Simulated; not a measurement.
What does this script print? It uses an electronic-structure code, Python API.

`prototypes_rbge.py`
```python
'''Relaxed energies of RbGe in several structure types.'''

import warnings

import dft as az
import numpy as np

params = {
    'functional': 'LDA',
    'ecut': 500,
    'k_spacing': 0.33,
    'filling': 'gaussian',
    'smearing_width': 0.05,
}


def cuau(first, second, a):
    return (
        az.Lattice.from_parameters(a, a, 1.35 * a, alpha=90, beta=90, gamma=90)
        .space_group(123)
        .atom(first, [0, 0, 0])
        .atom(second, [0.5, 0.5, 0.5])
    )


def cscl(A, B, a):
    return (
        az.Lattice.cubic(a)
        .space_group(221)
        .atom(A, [0, 0, 0])
        .atom(B, [0.5, 0.5, 0.5])
    )


def nias(A, B, a):
    return (
        az.Lattice.from_parameters(a, a, 1.6 * a, alpha=90, beta=90, gamma=120)
        .space_group(194)
        .atom(A, [0, 0, 0])
        .atom(B, [1 / 3, 2 / 3, 0.25])
    )


def wurtzite(a_site, b_site, a):
    return (
        az.Lattice.from_parameters(a, a, 1.633 * a, alpha=90, beta=90, gamma=120)
        .space_group(186)
        .atom(a_site, [1 / 3, 2 / 3, 0])
        .atom(b_site, [1 / 3, 2 / 3, 0.375])
    )


def run_phase(name, crystal, relax=True):
    calc = (
        crystal.calculation()
        .functional(params['functional'])
        .basis(params['ecut'])
        .kpoints(spacing=params['k_spacing'])
        .occupations(params['filling'], width=params['smearing_width'])
        .stress()
        .band_table()
    )
    if relax:
        calc = calc.relax(force_tolerance=0.01, cell=True)
    return calc.run()

def bulk_modulus(name, outcome, step=0.02):
    # B = -V dP/dV from the pressures of two uniformly scaled cells, atoms held at their fractions
    pressure = []
    for factor in (1 - step, 1.0, 1 + step):
        cell = az.Crystal(lattice=az.Lattice.of(outcome.lattice.cell_ang * factor ** (1 / 3)))
        for site in outcome.report['lattice']['sites']:
            cell = cell.atom(site['symbol'], site['position_frac'])
        pressure.append(np.trace(run_phase(name, cell, relax=False).report['stress_gpa']) / 3)
    slope, bend = (pressure[0] - pressure[2]) / (2 * step), abs(pressure[0] + pressure[2] - 2 * pressure[1])
    # a jump of mesh or basis between the cells shows as a kink: no modulus then
    return float(slope) if bend < 12 * step**2 * abs(slope) + 0.15 and abs(pressure[1]) < 1.5 else float('nan')


def volume_per_atom(outcome):
    return abs(np.linalg.det(outcome.lattice.cell_ang)) / len(outcome.lattice.sites)


def pressure_gpa(outcome):
    return float(np.trace(outcome.report['stress_gpa']) / 3)


def main() -> None:
    # a is a first guess in angstrom
    warnings.simplefilter('ignore', az.DeckWarning)

    phases = {}
    phases['CuAu'] = cuau('Rb', 'Ge', 4.1)
    phases['CsCl'] = cscl('Rb', 'Ge', 4.42)
    phases['NiAs'] = nias('Rb', 'Ge', 5.08)
    phases['wurtzite'] = wurtzite('Rb', 'Ge', 5.43)

    done = {}
    for name, crystal in phases.items():
        try:
            done[name] = run_phase(name, crystal)
        except az.NonConvergedError as error:
            print(name, 'did not converge:', str(error)[:120])

    energy = {name: o.report['energy_sigma0_ev'] / len(o.lattice.sites) for name, o in done.items()}
    lowest = min(energy.values())
    rows = [(name, len(o.lattice.sites), 1000 * (energy[name] - lowest), volume_per_atom(o), pressure_gpa(o), bulk_modulus(name, o)) for name, o in done.items()]
    rows.sort(key=lambda row: row[2])
    print('     phase       atoms  dE (meV/atom)  V (A^3/atom)     P (GPa)     B (GPa)')
    for row in rows:
        print(f'{str(row[0]):>10}  {row[1]:10d}  {row[2]:13.1f}  {row[3]:12.3f}  {row[4]:10.2f}  {row[5]:10.0f}')
    print('lowest in energy:', rows[0][0])


if __name__ == '__main__':
    main()
```

```console
$ python prototypes_rbge.py
     phase       atoms  dE (meV/atom)  V (A^3/atom)     P (GPa)     B (GPa)
      CuAu           2            0.0        26.260       -0.01          32
      NiAs           4          195.4        28.457        0.00          24
      CsCl           2          225.0        31.091       -0.01          22
  wurtzite           4          338.4        30.088        0.01          19
lowest in energy: CuAu
```

By space group at the end of each run: P4/mmm (+0 meV an atom, 26.3 Å³), P6_3/mmc (+195 meV an atom, 28.5 Å³), Pm-3m (+225 meV an atom, 31.1 Å³) and P6_3mc (+338 meV an atom, 30.1 Å³).

Caveats:
- Pressure is positive in compression.
- The cells are built on prototypes, so most aren't the phase found in nature. Rows bear the name of their start, and a relaxation keeps or raises the symmetry. Differences under about 40 meV an atom lie within the error of mesh and functional.
- Finished in 3.6 min on 1 thread of Arm Neoverse V2 (shared host), peak memory 0.56 GiB.

(Lines on the test bed's own set-up are left out of the output.)
